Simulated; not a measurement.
Method: DFT PBE, scalar-relativistic, plane waves, PAW. All cells share a 420 eV cutoff and Γ-centred k meshes spaced at most about 0.3 Å⁻¹ (about 0.25 or finer for metals, 2π included). No spin polarisation.

Temperature and zero-point effects are left out.

Compare these two cells of HfO3, each relaxed at this level.

A.

```yaml
crystal:
  lattice:
    - [4.14066, 0.00000, 0.00000]
    - [0.00000, 4.14066, 0.00000]
    - [0.00000, 0.00000, 4.14066]
  atoms:
    - { symbol: Hf, position: [0.00000, 0.00000, 0.00000] }
    - { symbol: Hf, position: [0.50000, 0.50000, 0.50000] }
    - { symbol: O, position: [0.25000, 0.00000, 0.50000] }
    - { symbol: O, position: [0.75000, 0.00000, 0.50000] }
    - { symbol: O, position: [0.50000, 0.25000, 0.00000] }
    - { symbol: O, position: [0.50000, 0.75000, 0.00000] }
    - { symbol: O, position: [0.00000, 0.50000, 0.25000] }
    - { symbol: O, position: [0.00000, 0.50000, 0.75000] }
```

B.

```yaml
crystal:
  lattice:
    - [3.07031, -3.14481, 0.00000]
    - [3.07031, 3.14481, 0.00000]
    - [0.00000, 0.00000, 3.93431]
  atoms:
    - { symbol: Hf, position: [0.72541, 0.27459, 0.25000] }
    - { symbol: Hf, position: [0.27459, 0.72541, 0.75000] }
    - { symbol: O, position: [0.11113, 0.88887, 0.25000] }
    - { symbol: O, position: [0.88887, 0.11113, 0.75000] }
    - { symbol: O, position: [0.18480, 0.42423, 0.25000] }
    - { symbol: O, position: [0.81520, 0.57577, 0.75000] }
    - { symbol: O, position: [0.42423, 0.18480, 0.75000] }
    - { symbol: O, position: [0.57577, 0.81520, 0.25000] }
```

Task: Which form is favoured at zero pressure, and by what margin per atom?

Result: A is lower, by 209 meV/atom. A has space group Pm-3n (No. 223), 8.9 Å³/atom and no gap on its mesh; B has space group Cmcm (No. 63), 9.5 Å³/atom and no gap. Counting O atoms around Hf (those within 1.25 times the shortest such distance or 1.15 times the sum of covalent radii, 1.27 where that leaves under three), A has Hf 12 and B has Hf 11. The denser one is the lower, and pressure would at first widen the difference. In A, Hf has 12 O at 2.31 Å; around O lie 2 O at 2.07 Å, 4 Hf at 2.31 Å and 8 O at 2.54 Å. In B, around Hf lie 4 O at 2.11–2.22 Å and 7 O at 2.40–2.48 Å; around O on a site of symmetry m2m lie 2 O at 2.08 Å, 2 Hf at 2.22 Å, 4 O at 2.37–2.41 Å, 1 Hf at 2.43 Å and 4 O at 2.71 Å; around O on a site of symmetry m lie 1 O at 2.08 Å, 1 Hf at 2.11 Å, 4 O at 2.37–2.48 Å, 3 Hf at 2.40–2.48 Å and 4 O at 2.65–2.71 Å. Both come from invented guesses. The lowest form computed isn't among them: it has space group P2_1/m (No. 11), 12.9 Å³/atom and lies 0.37 eV/atom below the best shown.

Spin–orbit coupling, which can matter for Hf, is left out. Cells relaxed within their symmetry can be saddle points. Some candidate types were left out of the draw beforehand, so a known form may be missing.
